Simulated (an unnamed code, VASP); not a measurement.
Given: the input of a run of the unnamed code on SnS.

input.yaml

```yaml
crystal:
  lattice:
    - [3.66317621, 0.0, 0.0]
    - [0.0, 3.66317621, 0.0]
    - [0.0, 0.0, 3.66317621]
  atoms:
    - { symbol: Sn, position: [0.0, 0.0, 0.0] }
    - { symbol: S, position: [0.5, 0.5, 0.5] }
hamiltonian:
  xc: revpbe
  pseudopotentials: { kind: paw }
  dispersion: d3bj
kpoints:
  mp_grid: { grid: [7, 7, 7] }
scf:
  occupations: { method: fermi_dirac, width: 0.05 }
output:
  forces: true
  stress: true
  eigenvalues: true
relax:
  f_tol: 0.01
  max_steps: 40
  cell: { stress_tol: 0.05 }
```

Potentials or basis: unnamed-code PAW.

The run is started by

```bash
$ dft run input.yaml --threads 2 --pin off --max-ram 5632MiB --backend cpu --events-out ev --progress --plain --runs-dir out
```

Question: Translate it to VASP 6.6.1. Potentials there: VASP PAW PBE potentials, release 64 (Sn_d, S).

Answer: As run (the cutoff follows the program's own potentials):

Contents of INCAR:

```
SYSTEM = SnS
  PREC = Accurate
  ENCUT = 600
  EDIFF = 1E-6
  ISMEAR = -1
  SIGMA = 0.05
  LREAL = .False.
  LASPH = .True.
  NELM = 60
  ALGO = Fast
  ISIF = 3
  LWAVE = .False.
  LCHARG = .False.
  GGA = RE
  IVDW = 12
  IBRION = 2
  NSW = 40
  EDIFFG = -0.01
```

Contents of KPOINTS:

```
Automatic mesh
0
Gamma
  7 7 7
  0 0 0
```

POSCAR

```
SnS
1.0
    3.6631762100      0.0000000000      0.0000000000
    0.0000000000      3.6631762100      0.0000000000
    0.0000000000      0.0000000000      3.6631762100
Sn S
1 1
Direct
    0.0000000000      0.0000000000      0.0000000000
    0.5000000000      0.5000000000      0.5000000000
```

Potentials or basis: VASP PAW PBE potentials, release 64 (Sn_d, S).

Launch:

```bash
$ cat potpaw_PBE.64/Sn_d/POTCAR potpaw_PBE.64/S/POTCAR > POTCAR
$ mpirun -np 1 vasp_std > vasp.out
```

Both were run:

|  | VASP | unnamed code | unnamed code less VASP |
| --- | --- | --- | --- |
| gap on the k mesh at the Fermi level, each at its own relaxed structure (eV) | none | none | - |
| relaxed volume (Å³/atom) | 21.15 | 21.16 | +0.009 |
| relaxed cell length with the largest relative difference (Å) | 3.484 | 3.485 | +0.0005 |
| energy change over the relaxation (meV/atom) | -90 | -89 | +0.8 |

A gap of «none» marks a metal or a gap that the smearing closes.

Caveats: pairwise dispersion overbinds metals, which lowers pressure and volume; the PAW data sets were made with another functional, which shifts forces and pressure a little (VASP); the plane-wave basis is chosen anew once the cell has moved, so the energies of steps on either side of that aren't comparable (unnamed code); the PAW data sets come from PBE, with cores solved anew for the run's functional, which leaves a small shift of forces and pressure (unnamed code).

Time and hardware:

|  | unnamed code | VASP |
| --- | --- | --- |
| wall time | 1.9 s | not given |
| run on | 2 threads | 1 core |
| processor | Arm Neoverse V1 | Intel Xeon Platinum 8259CL (Skylake/Cascade Lake) |
| launch command | `dft run input.yaml --threads 2 --pin off --max-ram 5632MiB --backend cpu --events-out ev --progress --plain --runs-dir out` | `mpirun -np 1 vasp_std > vasp.out` |

Each time is that of a single run on a host shared with other jobs, which can slow it. The unnamed code's time covers its whole relaxation, of 3 steps. The unnamed code was a development build.
